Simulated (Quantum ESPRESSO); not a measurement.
# TiS in Quantum ESPRESSO: the effect of functional

TiS:

```
Ti S
1.0
     4.35388    0.00000    0.00000
     0.00000    4.35388    0.00000
     0.00000    0.00000    5.42059
Ti S
2 2
Cartesian
  0.0000 2.1769 0.0000
  2.1769 0.0000 2.7103
  0.0000 0.0000 1.3551
  0.0000 0.0000 4.0654
```

The cell comes from a database or a generator and needn't be the stable form of this composition.

Alike in all runs:

- Program: Quantum ESPRESSO 7.5
- Task: single point
- Potentials or basis: PseudoDojo 0.4.1 SR LDA standard
- Cutoff: 1143 eV
- Density cutoff: 4572 eV
- k mesh: 5 × 5 × 4
- Occupations: gaussian, width 0.05 eV
- Spin: collinear spin, antiferromagnetic start
- Starting moments: [2.0, -2.0, 0.0, 0.0] μB
- Hubbard terms: Ti d U = 7 eV

```tsv
functional	pressure (GPa)
LDA	-1.0
PBEsol	?
PBE	2.9
revPBE	4.2
RPBE	4.6
PW91	2.9
```

**Question.** What does the run with functional PBEsol give?

**Answer.** Pressure 0.5 GPa.

Caveats: the potentials were made for another functional, which shifts forces and pressure (some runs).

Time and hardware: 6 timed runs behind this (inputs of 4 atoms) took 2.6 to 3.1 min of wall time each (median 2.8 min), on 2 MPI ranks of Arm Neoverse V2. For example: PBE+U single point, 2.6 min; PBEsol+U single point, 3.1 min. This isn't a like-for-like benchmark. The hosts were shared, so the times are rough.
